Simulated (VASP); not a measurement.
The system is GaF.

```
Ga F
1.0
     0.00000    2.57696    2.57696
     2.57696    0.00000    2.57696
     2.57696    2.57696    0.00000
Ga F
1 1
Direct
  0.25000 0.25000 0.25000
  0.00000 0.00000 0.00000
```

The cell was built by a generator and needn't be a form met in nature.

Base run:

- Program: VASP 6.6.1
- Functional: TB-mBJ
- Potentials or basis: VASP PAW PBE potentials, release 64 (Ga_d, F)
- Cutoff: 520 eV
- k mesh: 9 × 9 × 9
- Occupations: fermi-dirac, width 0.05 eV
- Spin: no spin polarisation

Its results: band gap on the k mesh 1.08 eV, direct.

Problem. The run is repeated on the same cell with these changes: functional from TB-mBJ to BLYP; further incar settings from ALGO = Normal; EDIFF = 1e-07 to ALGO = Fast; EDIFF = 1e-07; NBANDS = 17. What comes out?

Solution. Band gap on the k mesh 1.27 eV, direct.

Caveats: the mesh misses the band edges, which the band path finds closer together.

Not every run made on this cell is shown here.

Wall time of the runs with 2 atoms in the input: BLYP band structure, 68 s on one MPI rank of Intel Xeon Platinum 8488C (Sapphire Rapids); TB-mBJ band structure, 74 s on one MPI rank of Intel Xeon 6975P-C (Granite Rapids). This isn't a like-for-like benchmark. The hosts were shared with other jobs.
